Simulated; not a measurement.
## Two states of FeF$_{3}$

```xyz
8
Lattice="3.8282 0.0000 0.0000 0.0000 3.8282 0.0000 0.0000 0.0000 7.6564" Properties=species:S:1:pos:R:3 pbc="T T T"
Fe    0.0000    0.0000    0.0000
Fe    0.0000    0.0000    3.8282
F     1.9141    0.0000    0.0000
F     1.9141    0.0000    3.8282
F     0.0000    1.9141    0.0000
F     0.0000    1.9141    3.8282
F     0.0000    0.0000    1.9141
F     0.0000    0.0000    5.7423
```

The numbers come from plane-wave PAW DFT: PBE, 420 eV, 6×6×3 Γ-centred k points, fermi-dirac occupations (width 0.1 eV). Nothing was relaxed.

State A: Fe1 up, Fe2 down (collinear spin). State B: Fe1 up, Fe2 up (collinear spin).

Task: Compare the two self-consistent states.

Result: State A is lower by 29.4 meV an atom at zero smearing; in free energy at this smearing B lies +26.3 meV an atom from A.

```json
{"state": "A", "free energy (meV/atom)": "0.0", "largest moment in a small sphere (μB)": "3.81", "net moment (μB/cell)": "0.00", "gap on mesh (eV)": "metal", "pressure (GPa)": "6.2", "largest force (eV/Å)": "0.00"}
{"state": "B", "free energy (meV/atom)": "26.3", "largest moment in a small sphere (μB)": "3.76", "net moment (μB/cell)": "9.41", "gap on mesh (eV)": "metal", "pressure (GPa)": "6.0", "largest force (eV/Å)": "0.00"}
```

Origin: a known structure type with other elements, at an estimated volume, so it need not be a known compound. Caveats: semilocal functionals often miss the gap of such magnets.

Cost: of two timed runs behind this (inputs of 8 atoms), the shorter took 77 s of wall time and the longer 98 s, on one thread (processor not recorded). The program was a development build.
